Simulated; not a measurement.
## Kick test of a cell of MgCl₄

It was reached by relaxing an invented guess, and it needn't be the stable form of this composition.

Method: DFT PBE, scalar-relativistic, plane waves, PAW. Plane waves to 420 eV, a k mesh through Γ of 12×12×12 on the computed 5-atom cell and Gaussian smearing (0.02 eV); no spin polarisation.

The cell below (5 atoms, space group R-3m (No. 166)) is relaxed within its symmetry.

```
CELL_PARAMETERS angstrom
1.87543 1.08278 12.09705
-1.87543 1.08278 12.09705
0.00000 -2.16556 12.09705
ATOMIC_POSITIONS crystal
Mg 0.00000 0.00000 0.00000
Cl 0.70372 0.70372 0.70372
Cl 0.29628 0.29628 0.29628
Cl 0.47243 0.47243 0.47243
Cl 0.52757 0.52757 0.52757
```

For the test a repeat of it with 10 atoms (edges 3.75, 6.50, 12.29 Å) was strained at random (σ = 1.5 % a component), the atoms were moved at random (σ = 0.10 Å), and all was relaxed again on a coarse 4×2×4 mesh (in the run’s order of axes) with 0.10 eV smearing, with no symmetry imposed.

No dispersion correction is applied, so the spacing and binding between layers, chains or molecules are poorly described.

Question: Does it come back?

Answer: It doesn't return. The energy falls by 21 meV/atom on that mesh, the volume changes by 10.9 %, and the end has space group P1 (No. 1) at a loose tolerance. Relaxed again on an 8×4×2 mesh with 0.02 eV smearing, the new structure lies 26 meV/atom below the first (mesh in the axes of the run's cell; the cell below is made exact in the group named). Space group P1 (No. 1), triclinic, a = 3.743 Å, b = 6.314 Å, c = 13.899 Å, α = 88.9°, β = 88.2°, γ = 89.9°. Around Mg on its first site lie 6 Cl at 2.51–2.54 Å; Mg on its second site has 6 Cl at 2.51–2.55 Å; Cl on its first site has 3 Mg at 2.51–2.54 Å; Cl on its second site is surrounded by 3 Mg at 2.52–2.55 Å; 6 more sites not described.

```cif
data_structure
_symmetry_space_group_name_H-M 'P1'
_symmetry_Int_Tables_number 1
_cell_length_a 3.7427
_cell_length_b 6.3139
_cell_length_c 13.8990
_cell_angle_alpha 88.911
_cell_angle_beta 88.195
_cell_angle_gamma 89.897
_cell_volume 328.22
loop_
_atom_site_label
_atom_site_type_symbol
_atom_site_symmetry_multiplicity
_atom_site_Wyckoff_symbol
_atom_site_fract_x
_atom_site_fract_y
_atom_site_fract_z
_atom_site_occupancy
Mg1 Mg 1 a 0.53483 0.61199 0.00090 1
Mg2 Mg 1 a 0.03525 0.11096 0.00069 1
Cl1 Cl 1 a 0.04643 0.78192 0.90270 1
Cl2 Cl 1 a 0.54681 0.28216 0.90199 1
Cl3 Cl 1 a 0.52376 0.94161 0.09918 1
Cl4 Cl 1 a 0.02333 0.44017 0.09864 1
Cl5 Cl 1 a 0.03132 0.43760 0.42857 1
Cl6 Cl 1 a 0.72814 0.15219 0.66219 1
Cl7 Cl 1 a 0.13673 0.72430 0.36705 1
Cl8 Cl 1 a 0.89338 0.01711 0.53809 1
```

Wall time of the runs, where recorded: PBE single point (10 atoms), 5 s; PBE cell relaxation (3 runs, 5 to 10 atoms), 2.3 to 11 min each. They ran on one thread of AMD EPYC 9R45 (Zen 5). Launch command: `dft run input.yaml --threads 1 --pin off --max-ram 2560MiB --backend cpu --events-out ev --progress --plain --runs-dir out`. The times give a sense of scale, and aren't a controlled comparison. The hosts were shared, so the times are rough. The program was a development build.
